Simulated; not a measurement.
An input (plane waves, PAW) for AlB2-type EuGe₂ that has something wrong with it:

```yaml
crystal:
  lattice:
    - [4.414905075727, -2.886739026265e-11, 0.0]
    - [-2.207452537839, 3.823419950891, 0.0]
    - [0.0, 0.0, 4.2170468042]
  atoms:
    - { symbol: Eu, position: [0.0, 0.0, 0.0], spin: 7.0 }
    - { symbol: Ge, position: [0.3333333333333, 0.6666666666667, 0.5] }
    - { symbol: Ge, position: [0.6666666666667, 0.3333333333333, 0.5] }
basis:
  ecutwfc: 420
  ecutrho_ratio: 4
kpoints:
  mp_grid: { grid: [10, 10, 8] }
hamiltonian:
  xc: pbe
scf:
  occupations: { method: gaussian, width: 5.0 }
  max_iter: 100
output:
  forces: true
  stress: true
magnetization:
  spin_polarized: true
```

Launched as:
```sh
dft run input.yaml --threads 2 --pin off --max-ram 2662MiB --backend cpu --events-out ev --progress --plain --runs-dir out
```

What the program printed:

SCF trace (energy estimate counted from the last row):
```
iteration   ΔE (eV)  density residual (eV)
        1    -2.916                3.24e-1
        2    -1.582                1.72e-1
        3  -1.4e-03                8.93e-3
        4  -2.7e-04                1.98e-3
        5   3.0e-04                8.79e-4
        6   2.0e-04                1.76e-4
        7   2.2e-04                5.78e-5
        8     0.000                4.89e-6
        9     0.000                3.92e-7
       10   -21.493                7.12e-2
       11    -3.173                1.42e-1
        …         …                      …
       20     0.000                3.81e-7
       21     0.000                1.34e-7
       22     0.000                7.86e-8
       23     0.000                5.88e-8
```

```
SCF 1 converged in 23 iterations: F = -17379.273791 eV  dr2 = 5.88e-8
the search or the solves at the SCF's close seem to have found levels that the self-consistency loop had missed (the run counts 1). By its estimate they hold under 1e-12 electrons; where the run keeps them, the occupations were computed again with them
SCF converged after 23 iterations
Magnetization:  0.0000 μB (22.5000 up, 22.5000 down)
Absolute magnetization: 0.0000 μB (∫|ρ↑−ρ↓|, with the PAW one-centre terms)
Per-site moments (μB) at R_I (Å): [(0.00000, 1.36456), (0.00000, 1.05144), (0.00000, 1.05144)]
Free energy (F): -17379.273791 eV
E sigma→0 (E₀):  -17359.839251 eV
Entropy (-TS):   -38.869079 eV (-12956.360 meV/atom)
Fermi energy:    10.948956 eV
--- Forces (eV/Å), atoms counted from 1 ---
  atom   1  Eu     0.00000000     0.00000000     0.00000000
  atom   2  Ge     0.00000000     0.00000000     0.00000000
  atom   3  Ge     0.00000000     0.00000000     0.00000000
--- Stress (GPa, compression-positive) ---
       18.375671       0.000000       0.000000
        0.000000      18.375671       0.000000
        0.000000       0.000000      10.405108
  P = ⅓ Tr σ = 15.7188 GPa (157.188 kbar)
```

**Question.** What is wrong with it?

**Answer.** A smearing of electronvolts. Against the sound input: scf.occupations: {"method": "gaussian", "width": 0.05} → {"method": "gaussian", "width": 5.0} (the cap on iterations is only a precaution).

The run converged all the same; its pressure of 16 GPa shows the fault against the sound run's. Its energy lies -607 meV/atom from the sound one. It ran for 88 s on 2 threads of Arm Neoverse V2 (shared host), peak memory 0.84 GiB. The run before the change (PBE, 420 eV, 10×10×8 mesh) gave:

```tsv
run	P (GPa)	gap on the mesh (eV)	cell moment (μB)	largest force component (eV/Å)
sound	0.0	metal	6.87	0.000
spoiled	15.7	metal	0.00	0.000
```

The two runs also differ in their start: the sound one had the moments 7.40, 0.00, 0.00 μB typed, and went on from the state of an earlier run.

The structure was built from a prototype; whether the compound forms in it isn't claimed.

Of that run: Without a U the 4f levels of Eu lie too near the Fermi level, so their share of the states there, and what hangs on it, is overstated. The run wasn't fully tested for a lower electronic state. The moments were started parallel, and the real magnetic order may be another.
